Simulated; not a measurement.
Computed with DFT PBE, scalar-relativistic, plane waves, PAW. Cutoff 420 eV, Γ-centred meshes of about 0.25 Å⁻¹ or finer for metals and 0.3 Å⁻¹ for insulators (2π included), Gaussian smearing. No spin polarisation.

These are static total energies at zero pressure.

Two forms of Si₃Bi₂Te₂ were relaxed alike.

A.

Space group R-3m:H (No. 166). a = 6.053 Å, b = 6.053 Å, c = 16.721 Å, α = 90.00°, β = 90.00°, γ = 120.00°
| atom | site | symmetry | x | y | z |
| --- | --- | --- | --- | --- | --- |
| Si | 9d | .2/m | 0.1667 | 0.8333 | 0.8333 |
| Bi | 3b | -3m | 0.6667 | 0.3333 | 0.8333 |
| Bi | 3a | -3m | 0.0000 | 0.0000 | 0.0000 |
| Te | 6c | 3m | 0.3333 | 0.6667 | 0.9743 |

B.

Space group P-4m2 (No. 115). a = 5.773 Å, b = 5.773 Å, c = 5.835 Å, α = 90.00°, β = 90.00°, γ = 90.00°
```tsv
atom	site	symmetry	x	y	z
Si	1c	-4m2	0.5000	0.5000	0.5000
Si	2g	2mm.	0.0000	0.5000	0.5491
Bi	2g	2mm.	0.0000	0.5000	0.0626
Te	1d	-4m2	0.0000	0.0000	0.5000
Te	1b	-4m2	0.5000	0.5000	0.0000
```

Question: Which form is favoured at zero pressure, and by what margin per atom?

Answer: A is lower, by 67 meV/atom. A has space group R-3m (No. 166), 25.3 Å³/atom and no gap on its mesh; B has space group P-4m2 (No. 115), 27.8 Å³/atom and no gap. Counting Si or Te atoms around Bi (for each partner element, those within 1.25 times its shortest distance or 1.15 times the sum of covalent radii, where it is the nearest in units of that sum or under 1.3; the shortest distance is added where it exceeds 1.18 times the sum of covalent radii; a slash parts the counts of unlike sites), A has Bi 8/12 from 3.3 Å and B has Bi 4. The denser one is the lower, and pressure would at first widen the difference. Even the lower one lies +0.44 eV/atom against the reference forms of the elements (uncorrected), so neither is stable at this level. Both come from trial cells of a structure search, whose lowest cell (Fmm2, 31.9 Å³/atom) lies 138 meV/atom below the lower of the two.

Spin–orbit coupling, which can matter for Bi and Te, is left out. Cells relaxed within their symmetry can be saddle points. Some structure types and database cells were kept out of the candidates from the start, so a known form may be missing.

Run times: 3 of the runs behind this (PBE cell relaxation; inputs of 7 atoms) took 78 s to 4.1 min of wall time each, on one thread of Intel Xeon Platinum 8488C (Sapphire Rapids). Launch command: `dft run input.yaml --threads 1 --pin off --max-ram 2560MiB --backend cpu --events-out ev --progress --plain --runs-dir out`. The hosts were shared, so the times are rough. The program was a development build.
